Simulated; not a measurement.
All numbers below come from DFT PBE+D3(BJ), scalar-relativistic, plane waves, PAW. The final run on the 3-atom cell used 420 eV, a Γ-centred 8×8×4 mesh, 0.02 eV smearing and no spin polarisation.

Energies over the elements count from the elements' standard structures at the same level, with no fitted energy shifts.

Question: Suggest a trial structure for a tetragonal semiconductor with formula CaI₂, with a gap near 1.9 eV, a formation energy near −1.44 eV/atom and about 40 Å³ per atom, in a cell of 3 atoms.

Answer: CaI₂, space group P4/mmm (No. 123). Ca is surrounded by 8 I at 3.32 Å and 4 Ca at 3.90 Å; I is surrounded by 4 Ca at 3.32 Å, 5 I at 3.71–3.90 Å and 1 I at 4.17 Å.

```
Ca I
1.0
     3.89888    0.00000    0.00000
     0.00000    3.89888    0.00000
     0.00000    0.00000    7.88394
Ca I
1 2
Direct
  0.00000 0.00000 0.00000
  0.50000 0.50000 0.23534
  0.50000 0.50000 0.76466
```

* Volume per atom: 39.9 Å³
* Density: 4.1 g/cm³
* Energy over the elements: −1.436 eV/atom
* Gap on the 8×8×4 mesh of the 3-atom cell: 1.91 eV

The cell was found from a structure generator's guess, not taken from experiment. Other answers may fit too; this one was computed.

These runs have no spin–orbit coupling, which can matter for I. Kohn–Sham gaps at this level usually fall short of measured ones. The missing spin–orbit coupling can work the other way here. A structure relaxed within its symmetry needn't be a true minimum.

Wall time of the runs with 3 atoms in the input, where recorded: PBE+D3(BJ) single point, 2 s; PBE+D3(BJ) cell relaxation (2 runs), 19 to 35 s each. They ran on one thread of Intel Xeon 6975P-C (Granite Rapids). Launch command: `dft run input.yaml --threads 1 --pin off --max-ram 2048MiB --backend cpu --events-out ev --progress --plain --runs-dir out`. This isn't a like-for-like benchmark. The hosts were shared with other jobs. The program was a development build.
